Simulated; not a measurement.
**Polymorphs of Ge₅Mo**

Theory: DFT PBE, scalar-relativistic, plane waves, PAW. Settings: cutoff 420 eV, Γ-centred meshes spaced at most about 0.3 Å⁻¹, and about 0.25 Å⁻¹ or finer for metals (2π included), Gaussian smearing. Spin is collinear in cells that carry moments; the others ran without spin or lost their moments.

Energies over the elements count from the elements' standard structures at the same level, with no fitted energy shifts.

All energies are static (0 K, no zero-point motion). The comparison covers the computed candidates alone. The magnetic state reached may not be the lowest.

Invented guesses were relaxed alike, and ends that match in structure, energy and magnetic state were merged. ΔE counts from the first row. Coordination counts Ge atoms around Mo (those within 1.25 times the shortest such distance or 1.15 times the sum of covalent radii, 1.27 where that leaves under three; a plus sign parts nearer from farther groups). The ends were matched against large subsets of the Crystallography Open Database and the Materials Project, so a missing match doesn't prove that a structure is unreported.

```csv
#,reached from,type and space group,atoms,Å³/atom,coordination,ΔE (meV/atom),gap on mesh (eV),moments,in databases
1,Hf5Pb type (P4/mmm),P4/mmm (No. 123),6,17.5,Mo 10,0,0.00,none,no match
2,MgGa5 type (P-62m),P-62m (No. 189),6,17.2,Mo 12,58,0.00,none,no match
3,HoCu5 type (F-43m),F-43m (No. 216),6,18.2,Mo 16,442,0.00,"parallel, 0.8 μB",no match
4,EuAg5 type (P6/mmm),P6/mmm (No. 191),6,19.6,Mo 6+12,582,0.00,"parallel, 1.7 μB",no match
```

The lowest: Space group P4/mmm (No. 123), tetragonal, a = 3.360 Å, c = 9.306 Å. Around Ge on a site of symmetry 4mm lie 8 Ge at 2.82–2.98 Å, 1 Mo at 2.85 Å, 4 Ge at 3.36 Å and 1 Ge at 3.60 Å; Ge on a second site of symmetry 4mm has 5 Ge at 2.68–2.82 Å, 4 Mo at 2.73 Å and 5 Ge at 3.31–3.36 Å; Ge on a site of symmetry 4/mmm has 8 Ge at 2.98 Å and 6 Ge at 3.31–3.36 Å; Mo has 10 Ge at 2.73–2.85 Å and 4 Mo at 3.36 Å. Its energy over the elements is +0.19 eV/atom. The separate elements lie lower, so it is unstable against them. An observed structure of this formula, if there is one, may be missing.

```cif
data_structure
_symmetry_space_group_name_H-M 'P4/mmm'
_symmetry_Int_Tables_number 123
_cell_length_a 3.3599
_cell_length_b 3.3599
_cell_length_c 9.3056
_cell_angle_alpha 90.000
_cell_angle_beta 90.000
_cell_angle_gamma 90.000
_cell_volume 105.05
loop_
_atom_site_label
_atom_site_type_symbol
_atom_site_symmetry_multiplicity
_atom_site_Wyckoff_symbol
_atom_site_fract_x
_atom_site_fract_y
_atom_site_fract_z
_atom_site_occupancy
Ge1 Ge 2 h 0.50000 0.50000 0.30667 1
Ge2 Ge 2 g 0.00000 0.00000 0.14388 1
Ge3 Ge 1 b 0.00000 0.00000 0.50000 1
Mo1 Mo 1 c 0.50000 0.50000 0.00000 1
```

The second: Space group P-62m (No. 189), hexagonal, a = 5.007 Å, c = 4.753 Å. Ge on a site of symmetry m2m is surrounded by 2 Ge at 2.72 Å, 2 Mo at 2.85 Å and 8 Ge at 2.93–2.98 Å; around Ge on a site of symmetry -6 lie 3 Mo at 2.89 Å and 9 Ge at 2.89–2.93 Å; around Mo lie 12 Ge at 2.85–2.89 Å. Counting Ge atoms around Mo, the first has Mo 10 and the second has Mo 12. Cells relaxed within their symmetry can be saddle points. Some structure types and database cells were kept out of the candidates from the start, so a known form may be missing.
